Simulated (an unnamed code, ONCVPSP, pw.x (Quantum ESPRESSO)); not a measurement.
**From atom to crystal: ONCV potential for phosphorus**

```json
{"Element": "phosphorus", "Generator": "ONCVPSP 4.0.1.1 (patched build)", "Type": "optimised norm-conserving Vanderbilt (ONCV)", "Functional": "PBE", "Relativity": "scalar-relativistic", "Frozen core": "[Ne]", "Valence charge": "5", "Reference configuration": "3s2 3p3", "Partial waves": "3s: rc 1.45 bohr, ncon 4, nbas 7, qcut 4.8 1/bohr, 2 projectors, debl 1.4 Ha; 3p: rc 1.95 bohr, ncon 4, nbas 8, qcut 3.4 1/bohr, 3 projectors, debl 2.6 Ha; d scattering state at 0.11 Ha: rc 1.70 bohr, ncon 4, nbas 7, qcut 5.5 1/bohr, 2 projectors, debl 3.1 Ha", "Local potential": "polynomial inside 1.15 bohr (lpopt 5, dvloc0 3 Ha)", "Core correction": "Teter function, fcfact 1.75, rcfact 1.75"}
```

Atomic tests: cutoffs needed: 10 Ha and 17 Ha (the cutoffs (Ha) at which the residual kinetic energy of the hardest occupied pseudo-wave falls to 1 and 0.1 mHa per electron) The cutoffs count occupied waves only; projector 2 of the d channel, the hardest unoccupied one, needs 56 Ha at the loose tolerance.; ghost test: no bound ghost flagged; GHOST(+) flagged for s at 98.9 eV; largest excitation error: -212 meV (all-electron minus pseudo) for 3s1 3p0, out of 4 test configurations.

Crystal test: sc P in pw.x 7.5, no spin, 13³ k-points, Fermi–Dirac smearing 0.01 Ry, cutoffs 50/200 Ry. The reference is all-electron LAPW (unnamed code) with the same functional, mesh and smearing; V0 and B0 come from Birch–Murnaghan fits to the pressures at five volumes. Errors are pseudo minus all-electron; Δ is the rms difference of the E(V) curves that follow from these fits, minima aligned, over ±6 % about the mean V0. Mesh and smearing are coarse, so the numbers serve the comparison and aren't converged zero-temperature values; the lattice is a test structure that the element need not adopt.

All-electron: a0 = 2.447 Å (V0 = 14.66 Å³/atom), B0 = 113.3 GPa.

**Question.** How far does the potential miss the all-electron equation of state?

**Answer.** mean pressure error (GPa): -0.63; a0 (Å): 2.443; a0 error (%): -0.18; B0 error (%): +1.6; Δ (meV/atom): 2.0.

| V (Å³/atom) | P all-electron (GPa) | P pseudo (GPa) |
| --- | --- | --- |
| 13.890 | 7.01 | 6.30 |
| 14.255 | 3.42 | 2.75 |
| 14.621 | 0.27 | -0.36 |
| 14.987 | -2.41 | -3.00 |
| 15.352 | -4.62 | -5.18 |

**Question.** At the middle volume, how do free energy and pressure move when the wave cutoff is lowered (ecutrho kept at four times it)?

**Answer.**

| cutoff (Ry) | shift of F (meV/atom) | shift of P (GPa) |
| --- | --- | --- |
| 22 | +41.0 | -1.59 |
| 30 | +7.2 | -0.08 |
| 40 | +2.3 | -0.03 |

Input at the middle volume:

```
&control
  calculation='scf', prefix='x', pseudo_dir='./', outdir='./tmp', tstress=.true., disk_io='none'
/
&system
  ibrav=0, nat=1, ntyp=1, ecutwfc=50, ecutrho=200, nbnd=9,
  occupations='smearing', smearing='fd', degauss=0.01
/
&electrons
  conv_thr=1e-09, mixing_beta=0.4, electron_maxstep=70
/
ATOMIC_SPECIES
P 1.0 P.UPF
CELL_PARAMETERS angstrom
  2.44526365 0.00000000 0.00000000
  0.00000000 2.44526365 0.00000000
  0.00000000 0.00000000 2.44526365
ATOMIC_POSITIONS crystal
P 0.0000 0.0000 0.0000
K_POINTS automatic
13 13 13 0 0 0
```

```bash
pw.x < P.scf.in > P.scf.out
```

Lines of the output:

```
Message from routine setup:
     using ibrav=0 with symmetry is DISCOURAGED, use correct ibrav instead
     lattice parameter (alat)  =       4.6209  a.u.
     unit-cell volume          =      98.6674 (a.u.)^3
     number of electrons       =         5.00
     number of Kohn-Sham states=            9
     kinetic-energy cutoff     =      50.0000  Ry
     charge density cutoff     =     200.0000  Ry
     scf convergence threshold =      1.0E-09
     Exchange-correlation= PBE
     number of k points=    84  Fermi-Dirac smearing, width (Ry)=  0.0100
     iteration #  1     ecut=    50.00 Ry     beta= 0.40
     total energy              =     -13.92302638 Ry
     estimated scf accuracy    <       0.00516267 Ry
     iteration #  2     ecut=    50.00 Ry     beta= 0.40
     total energy              =     -13.92317585 Ry
     estimated scf accuracy    <       0.00187424 Ry
     iteration #  3     ecut=    50.00 Ry     beta= 0.40
     total energy              =     -13.92318914 Ry
     estimated scf accuracy    <       0.00000038 Ry
     iteration #  4     ecut=    50.00 Ry     beta= 0.40
     total energy              =     -13.92318991 Ry
     estimated scf accuracy    <       0.00000015 Ry
     iteration #  5     ecut=    50.00 Ry     beta= 0.40
     total energy              =     -13.92318994 Ry
     estimated scf accuracy    <          1.1E-09 Ry
     iteration #  6     ecut=    50.00 Ry     beta= 0.40
     the Fermi energy is    11.0303 ev
!    total energy              =     -13.92318994 Ry
     estimated scf accuracy    <          1.7E-10 Ry
     smearing contrib. (-TS)   =      -0.00128589 Ry
     The total energy is F=E-TS. E is the sum of the following terms:
     one-electron contribution =       5.35525727 Ry
     hartree contribution      =       0.42294534 Ry
     xc contribution           =      -4.34968451 Ry
     ewald contribution        =     -15.35042215 Ry
     convergence has been achieved in   6 iterations
          total   stress  (Ry/bohr**3)                   (kbar)     P=       -3.61
     Message from routine punch:
     Nothing written, as per user request (disk_io='none')
```

The run at the middle volume (84 k-points, 6 iterations) took about 8.4 s on one core of a shared host (Neoverse-N1, 64 threads, 124 GiB, load 58).
